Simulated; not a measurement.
The calculation used an electronic-structure code, DFT PBE+D3(BJ), scalar-relativistic, plane waves, PAW. Cutoff 420 eV, Γ-centred 9×9×2 mesh (6-atom cell), Gaussian smearing of 0.02 eV, no spin polarisation.

The zero of energy is the elements' standard structures at the same level (Cl₂ as a molecule); no fitted shifts are applied.

Task: Suggest a trial structure for a hexagonal semiconductor made of Cl and Ge, with a gap near 2.6 eV, a formation energy near −0.88 eV/atom and a density near 2.8 g/cm³, in a cell of 6 atoms.

Result: GeCl2, space group P6_3/mmc (No. 194). Ge has 6 Cl at 2.69 Å; Cl is surrounded by 3 Ge at 2.69 Å.

```xyz
6
Lattice="3.8772 0.0000 0.0000 -1.9386 3.3577 0.0000 0.0000 0.0000 13.1837" Properties=species:S:1:pos:R:3 pbc="T T T"
Ge    0.0000    0.0000    0.0000
Ge    0.0000    0.0000    6.5918
Cl    1.9386    1.1192    1.4944
Cl    0.0000    2.2385   11.6893
Cl    1.9386    1.1192    5.0975
Cl    0.0000    2.2385    8.0862
```

* Volume per atom: 28.6 Å³
* Density: 2.8 g/cm³
* Formation energy: −0.875 eV/atom
* Gap on the 9×9×2 mesh of the 6-atom cell: 2.57 eV

The cell was found from a structure generator's guess, not taken from experiment. The answer needn't be unique; the calculation gave this one.

Kohn–Sham gaps at this level usually fall short of measured ones. Symmetry constrained the relaxation, so the result can be a saddle point. Another cell of GeCl2 relaxed alike, in P1, lies 20 meV/atom lower, so this cell isn't the stable form at this level.

Wall times, where recorded: PBE+D3(BJ) single point (6 atoms), 1.2 s; PBE+D3(BJ) cell relaxation (3 runs, 6 to 12 atoms), 5.9 s to 1.7 min each. They ran on one thread of AMD EPYC 9R45 (Zen 5). Launch command: `dft run input.yaml --threads 1 --pin off --max-ram 2048MiB --backend cpu --events-out ev --progress --plain --runs-dir out`. Each time covers all that its run computed. The hosts were shared, and the program was a development build.
